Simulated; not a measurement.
# CsH: a single-point run

Aim: a sound single-point run of CsH. The structure is shown as the input types it. The cell is built on a prototype (zincblende) and needn't be the phase found in nature.

Method: density functional or hybrid calculation with the settings of its input, plane waves (as first typed).

2 further runs of the same task are left out: 1 for a known fault of the program, 1 that didn't finish.

## (1) The starting structure

Symmetry: F-43m, No. 216, cubic system. The conventional cell has a = 6.990 Å, b = 6.990 Å, c = 6.990 Å, α = 90.00°, β = 90.00°, γ = 90.00°. Cs (site symmetry -43m) has 4 H at 3.03 Å as nearest neighbours. H (site symmetry -43m) is surrounded by 4 Cs at 3.03 Å.

As a file:

```cif
data_structure
_symmetry_space_group_name_H-M 'F-43m'
_symmetry_Int_Tables_number 216
_cell_length_a 6.9903
_cell_length_b 6.9903
_cell_length_c 6.9903
_cell_angle_alpha 90.000
_cell_angle_beta 90.000
_cell_angle_gamma 90.000
_cell_volume 341.58
loop_
_atom_site_label
_atom_site_type_symbol
_atom_site_symmetry_multiplicity
_atom_site_Wyckoff_symbol
_atom_site_fract_x
_atom_site_fract_y
_atom_site_fract_z
_atom_site_occupancy
Cs1 Cs 4 a 0.00000 0.00000 0.00000 1
H1 H 4 d 0.25000 0.25000 0.75000 1
```

## (2) The calculation

Contents of input.yaml:

```yaml
crystal:
  lattice:
    - [0.0, 3.4951746506, 3.4951746506]
    - [3.4951746506, 0.0, 3.4951746506]
    - [3.4951746506, 3.4951746506, 0.0]
  atoms:
    - { symbol: Cs, position: [0.0, 0.0, 0.0] }
    - { symbol: H, position: [0.25, 0.25, 0.25] }
kpoints:
  mp_grid: { grid: [4, 4, 4] }
hamiltonian:
  xc: hse06
scf:
  occupations: { method: fixed }
  n_extra_bands: 4
  max_iter: 74
output:
  forces: true
  stress: true
  eigenvalues: true
basis:
  ecutwfc: 120
```

Started as:

```console
> dft run input.yaml --threads 4 --pin off --max-ram 3686MiB --backend cpu --events-out ev --progress --plain --runs-dir out
```

Q: Will this input give a usable result? If not, why, and what should change?

The program finished normally, with warnings (cutoff below recommended, stress exchange threshold loose, stress scf threshold loose). Its log warns: «basis.ecutwfc = 120 eV is below the records' recommended 420 eV ...»

Look at the input: basis.ecutwfc is 120. With so few plane waves the basis is incomplete by a wide margin. The potentials' recommended cutoff is 420 eV.

To check: delete basis.ecutwfc (the default then holds).

Run times: of two timed runs behind this (inputs of 2 atoms), the shorter took 2.3 s of wall time and the longer 7.1 s, on 4 threads (processor not recorded). Among them: HSE06 single point, 7.1 s. The program was a development build.
